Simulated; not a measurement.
Notes on RbMgF₃

```
CELL_PARAMETERS angstrom
4.10248 0.00000 0.00000
0.00000 4.10248 0.00000
0.00000 0.00000 4.10248
ATOMIC_POSITIONS crystal
Rb 0.50000 0.50000 0.50000
Mg 0.00000 0.00000 0.00000
F 0.50000 0.00000 0.00000
F 0.00000 0.50000 0.00000
F 0.00000 0.00000 0.50000
```

Method: r2SCAN, no spin polarisation; PAW, plane waves to 500 eV, 6×6×6 Γ-centred mesh, fermi-dirac occupations (width 0.1 eV), atoms fixed.

Question: Is there a gap, and of what kind?

Answer: The gap is 8.05 eV, indirect (the least direct gap found is 8.23 eV).

Question: Is it stable against the elements?

Answer: -3.54 eV an atom against the elements' usual phases (free molecules for gases, crystals otherwise, with no correction for O₂ or N₂), so it is bound against them; other compounds may still compete. Relaxing would lower it.

Question: Which element gives electrons and which takes them?

Answer: Bader charges in e: Rb +0.89, Mg +1.80, F -0.90. In the mean Mg gives up most and F takes most.

Question: Which orbitals make up the band edges?

Answer: Within 0.7 eV of the edges, the states project mainly on F p (98 %) below the gap and on Rb s (48 %), Mg s (23 %) and F s (19 %) above it.

Origin: a known structure type with other elements, at an estimated volume, so it need not be a known compound.

Cost: the run behind this (5 atoms in its input) took 27 s on one thread (processor not recorded). The program was a development build.
